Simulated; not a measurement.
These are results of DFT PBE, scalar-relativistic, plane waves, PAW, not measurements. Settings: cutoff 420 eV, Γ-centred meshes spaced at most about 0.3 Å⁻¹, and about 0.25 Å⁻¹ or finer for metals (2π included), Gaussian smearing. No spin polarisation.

Temperature and zero-point effects are left out.

Two forms of Te2As3 were relaxed alike.

A.

```yaml
crystal:
  lattice:
    - [3.75861, 0.00000, 0.00000]
    - [-1.87930, 3.25505, 0.00000]
    - [0.00000, 0.00000, 11.59356]
  atoms:
    - { symbol: Te, position: [0.33333, 0.66667, 0.15911] }
    - { symbol: Te, position: [0.66667, 0.33333, 0.84089] }
    - { symbol: As, position: [0.00000, 0.00000, 0.00000] }
    - { symbol: As, position: [0.33333, 0.66667, 0.55821] }
    - { symbol: As, position: [0.66667, 0.33333, 0.44179] }
```

B.

```yaml
crystal:
  lattice:
    - [4.05997, 0.00000, 0.00000]
    - [0.00000, 4.05997, 0.00000]
    - [0.00000, 0.00000, 8.22255]
  atoms:
    - { symbol: Te, position: [0.50000, 0.00000, 0.31185] }
    - { symbol: Te, position: [0.00000, 0.50000, 0.68815] }
    - { symbol: As, position: [0.00000, 0.50000, 0.21841] }
    - { symbol: As, position: [0.50000, 0.00000, 0.78159] }
    - { symbol: As, position: [0.50000, 0.50000, 0.00000] }
```

Question: Which would you expect to be lower, and how large is the difference?

Answer: A is lower, by 202 meV/atom. A has space group P-3m1 (No. 164), 28.4 Å³/atom and no gap on its mesh; B has space group P-4m2 (No. 115), 27.1 Å³/atom and no gap. Counting all near atoms (for each partner element, those within 1.25 times its shortest distance or 1.15 times the sum of covalent radii, where it is the nearest in units of that sum or under 1.3; a slash parts the counts of unlike sites), A has Te 3, As 3/6 and B has Te 6, As 6/8. A holds As–As nets (shortest 2.56 Å); in B the shortest As–As distance is 2.71 Å, near bonding range too. Even the lower one lies +0.06 eV/atom against the reference forms of the elements (uncorrected), so neither is stable at this level. Both come from invented guesses.

No dispersion correction is applied, so the spacing and binding between layers, chains or molecules are poorly described (P-3m1, P-4m2), and this can change margins and order among such cells. These runs have no spin–orbit coupling, which can matter for Te. In P-3m1, P-4m2 an odd number of electrons in the primitive cell allows no gap without spin; a larger cell or a magnetic state could open one. Cells relaxed within their symmetry can be saddle points.
